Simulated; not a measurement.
Crystal: TiTe.

```
Ti Te
1.0
     0.00000    3.05007    3.05007
     3.05007    0.00000    3.05007
     3.05007    3.05007    0.00000
Ti Te
1 1
Cartesian
  3.0501 3.0501 3.0501
  0.0000 0.0000 0.0000
```

The cell comes from a database or a generator and needn't be the stable form of this composition.

- Program: an electronic-structure code
- Task: relaxation of cell and atoms
- Functional: BLYP
- Dispersion: D4
- Potentials or basis: built-in PAW
- Cutoff: 420 eV (not typed: the program's choice for these potentials)
- k mesh: 8 × 8 × 8
- Occupations: fermi-dirac, width 0.05 eV
- Spin: no spin polarisation

At the start: volume 28.37 Å³/atom.

**Question.** How do energy, volume and symmetry change on relaxing?

**Answer.** It ends after 6 steps and the volume is 22.54 Å³/atom (-20.6 %); space group Fm-3m (No. 225, to 0.05 Å).

Step by step:
```
step  energy change (eV)  largest force (eV/Å)  volume (Å³)
   1              0.0000                0.0000        56.75
   2             -0.2877                0.0000        51.07
   3             -0.4344                0.0000        43.72
   4             -0.4439                0.0000        45.39
   5             -0.4445                0.0000        45.08
   6             -0.4430                0.0000        45.08
```

Final structure:
```
Ti Te
1.0
     0.00000    2.82473    2.82473
     2.82473    0.00000    2.82473
     2.82473    2.82473    0.00000
Ti Te
1 1
Direct
  0.50000 0.50000 0.50000
  0.00000 0.00000 0.00000
```

Caveat: the volume moved by over 15 %; the plane-wave basis is chosen anew once the cell has moved, so the energies of steps on either side of that aren't comparable; pairwise dispersion overbinds metals, which lowers pressure and volume; the PAW data sets come from PBE, with cores solved anew for the run's functional, which leaves a small shift of forces and pressure.

Time and hardware: the BLYP+D4 cell relaxation behind this (2 atoms in its input) took 8.6 s of wall time on 2 threads of Arm Neoverse V1, with a peak memory of 0.35 GiB. Command: `dft run input.yaml --threads 2 --pin off --max-ram 5632MiB --backend cpu --events-out ev --progress --plain --runs-dir out`. The host was shared, so the time is rough. The program was a development build.
